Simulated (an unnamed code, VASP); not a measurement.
V in VASP and in the unnamed code

INCAR

```
SYSTEM = V
ALGO     = Normal         ! electronic algorithm
EDIFF    = 1E-6           ! SCF threshold, eV
EDIFFG   = -0.04          ! ionic threshold
ENCUT    = 600            ! plane-wave cutoff, eV
GGA      = PS             ! functional
IBRION   = 2              ! ionic algorithm
ISIF     = 3              ! what is computed and relaxed
ISMEAR   = 0              ! smearing method
LASPH    = .True.         ! aspherical terms in the spheres
LCHARG   = .False.        ! write CHGCAR
LREAL    = .False.        ! projectors in reciprocal space
LWAVE    = .False.        ! write WAVECAR
NELM     = 100            ! most SCF steps
NSW      = 90             ! ionic steps
PREC     = Accurate       ! precision mode
SIGMA    = 0.1            ! smearing width, eV
```

Contents of KPOINTS:

```
k-points
0
Gamma
  4 4 4
  0 0 0
```

Contents of POSCAR:

```
V
1.0
    4.8270384112      0.0000000000      0.0000000000
    0.0000000000      4.8270384112      0.0000000000
    0.0000000000      0.0000000000      4.8270384112
V
8
Direct
    0.5000000000      0.5000000000      0.5000000000
    0.0000000000      0.0000000000      0.0000000000
    0.2500000000      0.0000000000      0.5000000000
    0.5000000000      0.2500000000      0.0000000000
    0.5000000000      0.7500000000      0.0000000000
    0.7500000000      0.0000000000      0.5000000000
    0.0000000000      0.5000000000      0.7500000000
    0.0000000000      0.5000000000      0.2500000000
```

Input for the unnamed code:

```yaml
crystal:
  lattice:
    - [4.8270384112, 0.0, 0.0]
    - [0.0, 4.8270384112, 0.0]
    - [0.0, 0.0, 4.8270384112]
  atoms:
    - { symbol: V, position: [0.5, 0.5, 0.5] }
    - { symbol: V, position: [0.0, 0.0, 0.0] }
    - { symbol: V, position: [0.25, 0.0, 0.5] }
    - { symbol: V, position: [0.5, 0.25, 0.0] }
    - { symbol: V, position: [0.5, 0.75, 0.0] }
    - { symbol: V, position: [0.75, 0.0, 0.5] }
    - { symbol: V, position: [0.0, 0.5, 0.75] }
    - { symbol: V, position: [0.0, 0.5, 0.25] }
basis:
  ecutwfc: 420
kpoints:
  mp_grid: { grid: [4, 4, 4] }
hamiltonian:
  xc: pbesol
scf:
  occupations: { method: gaussian, width: 0.1 }
  lower_state_search: "off"
output:
  forces: true
  stress: true
  eigenvalues: true
relax:
  adjacent_minimum: "off"
  f_tol: 0.04
  max_steps: 70
  cell: { stress_tol: 0.4 }
```

Alike in both runs: task relaxation of cell and atoms; functional PBEsol; k mesh 4 × 4 × 4; occupations gaussian, width 0.1 eV; no spin polarisation.

```csv
,VASP,unnamed code
version,VASP 6.6.1,unnamed code
potentials or method,"VASP PAW PBE potentials, release 64 (V_sv)","scalar-relativistic, plane waves, PAW"
plane-wave cutoff (eV),600,420
valence electrons in the cell,104,104
```

|  | VASP | unnamed code | unnamed code less VASP |
| --- | --- | --- | --- |
| gap on the k mesh at the Fermi level, each at its own relaxed structure (eV) | none | none | - |
| relaxed volume (Å³/atom) | 13.28 | 13.28 | -0.002 |
| relaxed cell length with the largest relative difference (Å) | 4.736 | 4.736 | -0.0003 |
| energy change over the relaxation (meV/atom) | -27 | -27 | -0.8 |

A gap of «none» marks a metal or a gap that the smearing closes.

Caveats: the PAW data sets were made with another functional, which shifts forces and pressure a little (VASP).
